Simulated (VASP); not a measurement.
**RbCdF3 (cubic perovskite): a r²SCAN single-point calculation in VASP**

INCAR

```
IBRION = -1
NBANDS = 29
PREC = Accurate
LWAVE = .FALSE.
ENCUT = 520
LASPH = .TRUE.
ALGO = Normal
LCHARG = .FALSE.
ISMEAR = 0
ISIF = 2
EDIFF = 1E-7
NSW = 0
NELM = 120
LREAL = .FALSE.
SIGMA = 0.01
METAGGA = R2SCAN
```

KPOINTS

```
KPOINTS created by Atomic Simulation Environment
0
Gamma
6 6 6
0 0 0
```

KPOINTS_OPT

```
special points
4
Reciprocal
0.0000000000 0.0000000000 0.0000000000 1
0.0000000000 0.5000000000 0.0000000000 1
0.5000000000 0.5000000000 0.0000000000 1
0.5000000000 0.5000000000 0.5000000000 1
```

POSCAR

```
Rb Cd F
 1.0000000000000000
     4.4145909190513093    0.0000000000000000    0.0000000000000000
     0.0000000000000000    4.4145909190513093    0.0000000000000000
     0.0000000000000000    0.0000000000000000    4.4145909190513093
 Rb  Cd  F
   1   1   3
Cartesian
  0.0000000000000000  0.0000000000000000 -0.0000000000000000
  2.2072954595256546  2.2072954595256546  2.2072954595256546
  2.2072954595256546  2.2072954595256546  0.0000000000000000
  2.2072954595256546  0.0000000000000000  2.2072954595256546
  0.0000000000000000  2.2072954595256546  2.2072954595256546
```

VASP ran with the recommended PBE PAW datasets (42 valence electrons in the cell).

Command

```
mpirun -np 1 vasp_std
```

From OUTCAR

```
k-points           NKPTS =     20   k-points in BZ     NKDIM =     20   number of bands    NBANDS=     29

   NELECT =      42.0000    total number of electrons

   dimension x,y,z NGX =    36 NGY =   36 NGZ =   36
   dimension x,y,z NGXF=    72 NGYF=   72 NGZF=   72

  energy-cutoff  :      520.00
  volume of cell :       86.03
      direct lattice vectors                 reciprocal lattice vectors
     4.414590919  0.000000000  0.000000000     0.226521555  0.000000000  0.000000000
     0.000000000  4.414590919  0.000000000     0.000000000  0.226521555  0.000000000
     0.000000000  0.000000000  4.414590919     0.000000000  0.000000000  0.226521555

 k-points in reciprocal lattice and weights: KPOINTS created by Atomic Simulation Env
   0.00000000  0.00000000  0.00000000       0.005
   0.16666667  0.00000000  0.00000000       0.028
   0.33333333  0.00000000  0.00000000       0.028
   0.50000000  0.00000000  0.00000000       0.014
   0.16666667  0.16666667  0.00000000       0.056
   0.33333333  0.16666667  0.00000000       0.111
   0.50000000  0.16666667  0.00000000       0.056
   0.33333333  0.33333333  0.00000000       0.056
   ...

 E-fermi :  -1.7795

 k-point     1 :       0.0000    0.0000    0.0000
  band No.  band energies     occupation
      1     -26.4789      2.00000
      2     -23.8453      2.00000
      3     -23.6070      2.00000
      4     -23.6070      2.00000
      5     -10.0175      2.00000
      6     -10.0175      2.00000
      7     -10.0175      2.00000
      8      -6.9051      2.00000
      9      -6.9051      2.00000
     10      -6.9051      2.00000
     11      -6.4717      2.00000
     12      -6.4717      2.00000
     13      -5.0910      2.00000
     14      -5.0910      2.00000
     15      -5.0910      2.00000
     16      -3.6598      2.00000
     17      -3.6598      2.00000
     18      -3.6598      2.00000
     19      -3.5042      2.00000
     20      -3.5042      2.00000
     21      -3.5042      2.00000
     22       2.0721      0.00000
     23       6.8582      0.00000
     24       6.8582      0.00000
     25       8.0895      0.00000
     26       9.6360      0.00000
     27       9.6360      0.00000
     28       9.6360      0.00000
     29      11.5606      0.00000

 k-point     2 :       0.1667    0.0000    0.0000
  band No.  band energies     occupation
      1     -26.4725      2.00000
      2     -23.8322      2.00000
      3     -23.6100      2.00000
      4     -23.6061      2.00000
      5     -10.0287      2.00000
      6     -10.0069      2.00000
      7     -10.0069      2.00000
      8      -7.0580      2.00000
      9      -6.9510      2.00000
     10      -6.9510      2.00000
     11      -6.9042      2.00000
     12      -6.4715      2.00000
     13      -5.0708      2.00000
     14      -5.0708      2.00000
     15      -4.6010      2.00000
     16      -3.6944      2.00000
     17      -3.6468      2.00000
     18      -3.6468      2.00000
     19      -3.5689      2.00000
     20      -3.4997      2.00000
     21      -3.4997      2.00000
     22       2.5339      0.00000
     23       7.0396      0.00000
     24       7.0503      0.00000
     25       8.1884      0.00000
     26       9.4574      0.00000
     27       9.4574      0.00000
     28       9.6960      0.00000
     29      11.6505      0.00000

 k-point     3 :       0.3333    0.0000    0.0000
  band No.  band energies     occupation
      1     -26.4595      2.00000
      2     -23.8082      2.00000
      3     -23.6128      2.00000
      4     -23.6049      2.00000
      5     -10.0508      2.00000
      6      -9.9856      2.00000
      7      -9.9856      2.00000
      8      -7.7800      2.00000
      9      -7.0357      2.00000
     10      -7.0357      2.00000
     11      -6.9026      2.00000
     12      -6.4709      2.00000
     13      -5.0429      2.00000
     14      -5.0429      2.00000
     15      -4.2099      2.00000
     16      -3.7621      2.00000
     17      -3.6464      2.00000
     18      -3.6464      2.00000
     19      -3.5481      2.00000
     20      -3.4592      2.00000
     21      -3.4592      2.00000
     22       3.6749      0.00000
     23       6.7290      0.00000
     24       7.4647      0.00000
     25       9.1243      0.00000
     26       9.2002      0.00000
     27       9.2002      0.00000
     28       9.8265      0.00000
     29      11.8792      0.00000

 k-point     4 :       0.5000    0.0000    0.0000
  band No.  band energies     occupation
      1     -26.4530      2.00000
      2     -23.7981      2.00000
      3     -23.6127      2.00000
      4     -23.6048      2.00000
      5     -10.0617      2.00000
      6      -9.9748      2.00000
      7      -9.9748      2.00000
      8      -8.0593      2.00000
      9      -7.0750      2.00000
     10      -7.0750      2.00000
     11      -6.9017      2.00000
     12      -6.4707      2.00000
     13      -5.0345      2.00000
     14      -5.0345      2.00000
     15      -4.1834      2.00000
     16      -3.7952      2.00000
     17      -3.6544      2.00000
     18      -3.6544      2.00000
     19      -3.4457      2.00000
     20      -3.4277      2.00000
     21      -3.4277      2.00000
     22       4.6061      0.00000
     23       6.0603      0.00000
     24       7.6912      0.00000
     25       9.0980      0.00000
     26       9.0980      0.00000
     27       9.8982      0.00000
     28      10.6240      0.00000
     29      11.1342      0.00000

 k-point     5 :       0.1667    0.1667    0.0000
  band No.  band energies     occupation
      1     -26.4666      2.00000
      2     -23.8169      2.00000
      3     -23.6115      2.00000
      4     -23.6072      2.00000
      5     -10.0426      2.00000
      6     -10.0062      2.00000
      7      -9.9954      2.00000
      8      -7.2167      2.00000
      9      -7.0066      2.00000
     10      -6.9606      2.00000
     11      -6.9463      2.00000
     12      -6.8421      2.00000
     13      -5.0403      2.00000
     14      -4.9706      2.00000
     15      -4.2643      2.00000
     16      -3.7633      2.00000
     17      -3.7063      2.00000
     18      -3.6262      2.00000
     19      -3.6204      2.00000
     20      -3.5069      2.00000
     21      -3.2814      2.00000
     22       2.9351      0.00000
     23       7.1852      0.00000
     24       7.3273      0.00000
     25       8.1956      0.00000
     26       9.4228      0.00000
     27       9.4245      0.00000
     28       9.6729      0.00000
     29      11.1560      0.00000

 k-point     6 :       0.3333    0.1667    0.0000
  band No.  band energies     occupation
      1     -26.4549      2.00000
      2     -23.7886      2.00000
      3     -23.6152      2.00000
      4     -23.6066      2.00000
      5     -10.0655      2.00000
      6     -10.0092      2.00000
      7      -9.9721      2.00000
      8      -7.8136      2.00000
      9      -7.1076      2.00000
     10      -7.0444      2.00000
     11      -6.9581      2.00000
     12      -6.9476      2.00000
     13      -4.9926      2.00000
     14      -4.9076      2.00000
     15      -4.0517      2.00000
     16      -3.8062      2.00000
     17      -3.7443      2.00000
     18      -3.6169      2.00000
     19      -3.5059      2.00000
     20      -3.4829      2.00000
     21      -3.0136      2.00000
     22       3.9638      0.00000
     23       6.9806      0.00000
     24       7.6926      0.00000
     25       8.8136      0.00000
     26       9.2753      0.00000
     27       9.4332      0.00000
     28       9.7790      0.00000
     29      11.1870      0.00000

 k-point     7 :       0.5000    0.1667    0.0000
  band No.  band energies     occupation
      1     -26.4490      2.00000
      2     -23.7760      2.00000
      3     -23.6156      2.00000
      4     -23.6065      2.00000
      5     -10.0760      2.00000
      6     -10.0117      2.00000
      7      -9.9603      2.00000
      8      -8.0808      2.00000
      9      -7.1546      2.00000
     10      -7.0857      2.00000
     11      -6.9614      2.00000
     12      -6.9578      2.00000
     13      -4.9745      2.00000
     14      -4.8857      2.00000
     15      -4.0981      2.00000
     16      -3.7798      2.00000
     17      -3.7627      2.00000
     18      -3.6260      2.00000
     19      -3.4541      2.00000
     20      -3.4106      2.00000
     21      -2.8841      2.00000
     22       4.8117      0.00000
     23       6.3561      0.00000
     24       7.9366      0.00000
     25       8.8580      0.00000
     26       9.2012      0.00000
     27       9.8595      0.00000
     28      10.6235      0.00000
     29      11.1111      0.00000

 ...

  Total        0.3346105      0.3346105      0.3346105      0.0000000     -0.0000000      0.0000000
  in kB        6.2313009      6.2313009      6.2313009      0.0000000     -0.0000000      0.0000000
  external PRESSURE =       6.2313009 kB  Pullay stress =       0.0000000 kB

 POSITION                                       TOTAL-FORCE (eV/Angst)
 -----------------------------------------------------------------------------------
      0.00000      0.00000      0.00000         0.000000      0.000000      0.000000
      2.20730      2.20730      2.20730         0.000000      0.000000      0.000000
      2.20730      2.20730      0.00000         0.000000      0.000000      0.000000
      2.20730      0.00000      2.20730         0.000000      0.000000      0.000000
      0.00000      2.20730      2.20730         0.000000      0.000000      0.000000
 -----------------------------------------------------------------------------------
    total drift:                                0.000000      0.000000      0.000000

  FREE ENERGIE OF THE ION-ELECTRON SYSTEM (eV)
  ---------------------------------------------------
  free  energy   TOTEN  =       -56.7883989029 eV

  energy  without entropy=      -56.7883989029  energy(sigma->0) =      -56.78839890
```

```
gap between bands v and c : 3.91 eV
least direct gap          : 5.58 eV
pressure                  : 0.6 GPa
```

Band v is the last that the valence electrons fill when counted band by band, and c is the next.

The run took about 2.4 min on one core of a shared host (Intel Xeon Platinum 8488C) and held 0.24 GiB at most.
